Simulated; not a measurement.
A crystal relaxed with r2SCAN in a PAW code has space group Pmn2_1 (No. 31) and a = 3.516 Å, b = 7.128 Å, c = 4.888 Å.

```json
{"atom": "Xx", "site": "2a", "x": "0.0000", "y": "0.3982", "z": "0.9956"}
{"atom": "Ga", "site": "2a", "x": "0.5000", "y": "0.4025", "z": "0.2135"}
{"atom": "P", "site": "2a", "x": "0.0000", "y": "0.8628", "z": "0.9972"}
{"atom": "Ga", "site": "2a", "x": "0.5000", "y": "0.8398", "z": "0.2937"}
```

r2SCAN gives an indirect gap of 0.38 eV, from Y to Γ; the least direct gap is 0.49 eV at Γ. The HSE06 gap is indirect, 0.91 eV (Y to Γ), below the direct gap of 1.03 eV at Γ. With PBE the valence top lies at Y and the conduction bottom at Γ, 0.05 eV higher; the smallest vertical gap, at Γ, is 0.15 eV. (With 0.02 eV of smearing so small a gap leaves both edges partly filled, and it could close between the points sampled.) Meshes: r2SCAN 8×4×6, HSE06 4×2×4, PBE 8×4×6.

**Question.** Which element is Xx?
A. Bi
B. Sb
C. As
D. N

**Answer.** D. Xx is N: Ga2PN as one 8-atom ordering (Pmn2_1) on the zincblende lattice. Around N lie 4 Ga at 1.96–2.06 Å; around Ga lie 3 N at 1.98–2.06 Å and 1 P at 2.34 Å; around P lie 4 Ga at 2.28–2.34 Å; around Ga lie 1 N at 1.96 Å and 3 P at 2.28–2.34 Å.

All values are calculated for a non-magnetic cell, which may be hypothetical.

The meshes of the hybrids are coarse, so their gaps aren't converged to the digits shown.

Wall-clock times with 8 atoms in the input: PBE band structure, 16 s; r2SCAN single point, 21 s; PBE relaxation, 75 s; HSE06 single point, 75 s; r2SCAN relaxation, 82 s. They ran on 4 threads of Arm Neoverse V2. The times give a sense of scale, and aren't a controlled comparison. The hosts were shared with other jobs. The program was a development build.
